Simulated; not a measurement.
An input:

```yaml
crystal:
  lattice:
    - [-1.6444394883, 1.6444394883, 1.6444394883]
    - [1.6444394883, -1.6444394883, 1.6444394883]
    - [1.6444394883, 1.6444394883, -1.6444394883]
  atoms:
    - { symbol: Ge, position: [0.0, 0.0, 0.0] }
hamiltonian:
  xc: pbe
  pseudopotentials:
    kind: paw
    paw:
      Ge: "pseudopotentials/Ge.paw"
basis:
  ecutwfc: 420
  fft_grid_basis: typed
kpoints:
  mp_grid: { grid: [15, 15, 15], shift: [0, 0, 0] }
magnetization:
  spin_polarized: false
scf:
  occupations: { method: fermi_dirac, width: 0.1 }
  lower_state_search: "off"
output:
  stress: true
```

Output

```
Engine: dft, x86_64-unknown-linux-gnu
Pseudopotentials: kind: paw
Pseudopotential: Ge, paw, valence charge 14, recommended cutoff 420 eV (normal) 
Functional definition: PBE
  parameter kappa = 0.804
  parameter beta = 0.06672455060314922
  exchange = pbe_x(kappa = kappa, mu = beta*pi^2/3)
  correlation = pbe_c(beta = beta)
Crystal: 1 atoms, lattice volume = 17.787 Å³
Basis set: ecut = 420 eV, 369 PW (Γ)
Bands: 11, of which v1, the nominal top of the filled ones, is band 7 counted from 1 (6 counted from 0)
Symmetry: 48 space group operations
Space group: Im-3m (ITA 229), of the structure as read, at distance tolerance 2.6e-5 Å
k-points: 120 of 3375
Non-local potential: Ge, projectors of the file, l = 0: 2, l = 1: 2, l = 2: 3, l = 3: 1
PAW form: soft (Blöchl's): semilocal exchange-correlation on the pseudo side does not see the compensation charge
PAW one-centre angular grid: Ge, 590 points (default); XC on 64 Gauss nodes
Initial density: superposition of atomic densities (neutral atoms: chi_scale 0, normalization atom), corrected by the library's trained network
Initial wavefunctions: pseudopotential atomic-orbital guess
Functional: x = pbe(κ = 0.804, μ = 0.2195149727645171), c = pbe(β = 0.06672455060314922)
SCF iter   1: F=—  HF=-4294.629397 eV  |F-HF|=—  |Δ(HF+E_count)|=         —  Δρ=1.19e-3  dr2=6.84e-5  ethr=1.77e-3  ⟨swp⟩=5.0  Hψ=7103  notcnv=0
SCF iter   2: F=—  HF=-4294.629371 eV  |F-HF|=—  |Δ(HF+E_count)|=   2.54e-5  Δρ=5.01e-4  dr2=2.22e-5  ethr=4.88e-7  ⟨swp⟩=2.0  Hψ=3079  notcnv=0
SCF iter   3: F=—  HF=-4294.629383 eV  |F-HF|=—  |Δ(HF+E_count)|=   1.13e-5  Δρ=2.60e-4  dr2=2.72e-6  ethr=1.59e-7  ⟨swp⟩=2.0  Hψ=2147  notcnv=0
SCF iter   4: F=—  HF=-4294.629387 eV  |F-HF|=—  |Δ(HF+E_count)|=   3.95e-6  Δρ=7.61e-5  dr2=5.79e-7  ethr=1.94e-8  ⟨swp⟩=3.0  Hψ=2177  notcnv=0
SCF iter   5: F=—  HF=-4294.629386 eV  |F-HF|=—  |Δ(HF+E_count)|=   4.73e-7  Δρ=2.65e-5  dr2=6.78e-8  ethr=4.14e-9  ⟨swp⟩=2.0  Hψ=2147  notcnv=0
SCF iter   6: F=-4294.629386 eV  HF=-4294.629386 eV  |F-HF|=2.69e-8  |Δ(HF+E_count)|=   9.19e-8  Δρ=9.03e-6  dr2=7.85e-9  ethr=4.84e-10  ⟨swp⟩=3.6  Hψ=3574  notcnv=0
SCF 1 converged in 6 iterations: F = -4294.629386 eV  dr2 = 7.85e-9
SCF converged after 6 iterations
Free energy (F): -4294.629386 eV
Harris-Foulkes:  -4294.629386 eV  (|F-HF|=2.69e-8)
Internal energy: -4294.613421 eV  (E = F + TS)
E sigma→0 (E₀):  -4294.621403 eV
Entropy (-TS):   -0.015965 eV (-15.965 meV/atom)
Fermi energy:    12.002159 eV
--- Per-component energies (eV) ---
  E_band       = -101.102945
  E_kinetic    = 111.046252
  E_local      = -2078.368235  (includes V_loc(G=0)·N_el)
  E_nonlocal   = 415.444313
  E_hartree    = 911.229825
  E_xc         = -76.027848
  E_vxc        = -65.108581  (∫ρ·V_xc dr)
  E_paw        = -2016.445560  (= ΣΔE_a)
  E_vpaw       = -306.582073  (= ΣTr[D̂ρ^β])
  E_aug_tail   = 0.000317  (compensation charges beyond the density's cutoff)
  E_ewald      = -1561.492485
  E_smearing   = -0.015965  (= −TS)
  E_closure    = -0.000000  (closes the sum)
  Σ components = -4294.629386   (vs F -4294.629386, Δ=0.00e0)
--- Stress (GPa, compression-positive) ---
        5.723498       0.000000      -0.000000
        0.000000       5.723498      -0.000000
        0.000000      -0.000000       5.723498
  P = ⅓ Tr σ = 5.7235 GPa (57.235 kbar)
```

Launched by

```sh
dft run input.yaml --threads 1 --pin off --max-ram 3584MiB --backend cpu --events-out ev --progress --plain --runs-dir out
```

On 1 thread of Intel(R) Xeon(R) Platinum 8259CL CPU @ 2.50GHz (Skylake/Cascade Lake) (shared host) this took about 2.8 s of wall time and 2.4 s of CPU time.
